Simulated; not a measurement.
Molecular dynamics on a 2×2×1 supercell (12 atoms) of NiTe₂ (CdI2 type), relaxed with r2SCAN+rVV10. Forces come from PBEsol: constant energy and volume (NVE), velocities drawn at 1300 K, steps of 3 fs. Computed, non-magnetic; the trajectory is short and the cell small, so nothing here is a converged average. The structure comes from a prototype and may be hypothetical.

```yaml
crystal:
  lattice:
    - [7.688298347, 0.0, 0.0]
    - [-3.8441491735, 6.6582616803, 0.0]
    - [0.0, 0.0, 5.3128833838]
  atoms:
    - { symbol: Ni, position: [0.0, 0.0, 0.0] }
    - { symbol: Te, position: [0.1666666667, 0.3333333333, 0.2452616589] }
    - { symbol: Te, position: [0.3333333333, 0.1666666667, 0.7547383411] }
    - { symbol: Ni, position: [0.0, 0.5, 0.0] }
    - { symbol: Te, position: [0.1666666667, 0.8333333333, 0.2452616589] }
    - { symbol: Te, position: [0.3333333333, 0.6666666667, 0.7547383411] }
    - { symbol: Ni, position: [0.5, 0.0, 0.0] }
    - { symbol: Te, position: [0.6666666667, 0.3333333333, 0.2452616589] }
    - { symbol: Te, position: [0.8333333333, 0.1666666667, 0.7547383411] }
    - { symbol: Ni, position: [0.5, 0.5, 0.0] }
    - { symbol: Te, position: [0.6666666667, 0.8333333333, 0.2452616589] }
    - { symbol: Te, position: [0.8333333333, 0.6666666667, 0.7547383411] }
kpoints:
  mp_grid: { grid: [3, 3, 4] }
hamiltonian:
  xc: pbesol
scf:
  occupations: { method: fermi_dirac, width: 0.112 }
md:
  ensemble: nve
  temperature: 1300
  timestep: 3.0
  n_steps: 20
  initial_velocities: maxwell_boltzmann
  seed: 6866
```

Run as `dft run input.yaml --threads 4 --pin off --max-ram 3686MiB --backend cpu --events-out ev --progress --plain --runs-dir out`.

```csv
step,t (fs),T (K),free energy F from step 0 (meV/atom),kinetic energy (meV/atom),largest force (eV/Å)
0,0,1300,0.0,154.0,0.01
1,3,1288,1.5,152.6,0.27
2,6,1252,5.7,148.3,0.53
3,9,1195,12.5,141.5,0.78
4,12,1119,21.5,132.6,1.02
5,15,1029,32.2,121.9,1.23
6,18,929,44.1,110.1,1.42
7,21,824,56.5,97.7,1.59
8,24,720,68.9,85.3,1.74
9,27,621,80.7,73.6,1.85
10,30,532,91.3,63.0,1.95
11,33,456,100.3,54.1,2.01
12,36,397,107.3,47.0,2.06
13,39,355,112.3,42.0,2.08
14,42,331,115.1,39.2,2.09
15,45,324,115.9,38.4,2.07
```

The temperature goes from 1300 K to 324 K in 45 fs. The atoms start on their lattice sites with kinetic energy alone, so much of it first passes into potential energy. The conserved energy stays within 0.32 meV an atom. By the last step the atoms have moved 0.19 Å in the root mean square, the drift of the whole cell taken out, 0.39 Å at most. The job's limit cut the run after 15 of 20 steps.

Positions (Å) and forces (eV/Å) at step 15:
```
Ni   0.024  -0.184   0.007     0.244   1.789   0.075
Te  -0.007   2.257   1.368     0.273  -0.698   0.120
Te   1.947   1.195   4.084    -0.907  -0.978  -1.011
Ni  -1.773   3.260   0.082    -1.709   0.298  -0.073
Te  -1.919   5.585   1.376     0.395  -0.359  -0.373
Te  -0.145   4.348   3.955     0.930   0.539  -0.214
Ni   3.880   0.030  -0.401     0.048  -0.534   2.001
Te   3.771   2.089   1.275     0.391   0.449  -0.362
Te   5.759   1.148   3.854     0.687  -0.189   0.136
Ni   1.765   3.250  -0.062     0.885   1.356   0.660
Te   2.016   5.733   1.405    -0.837  -0.881  -0.496
Te   3.931   4.415   4.106    -0.400  -0.792  -0.460
```

Run time: the PBEsol dynamics run behind this (12 atoms in its input) was stopped at its time limit after 7.7 min of wall time on 4 threads (processor not recorded). The program was a development build.
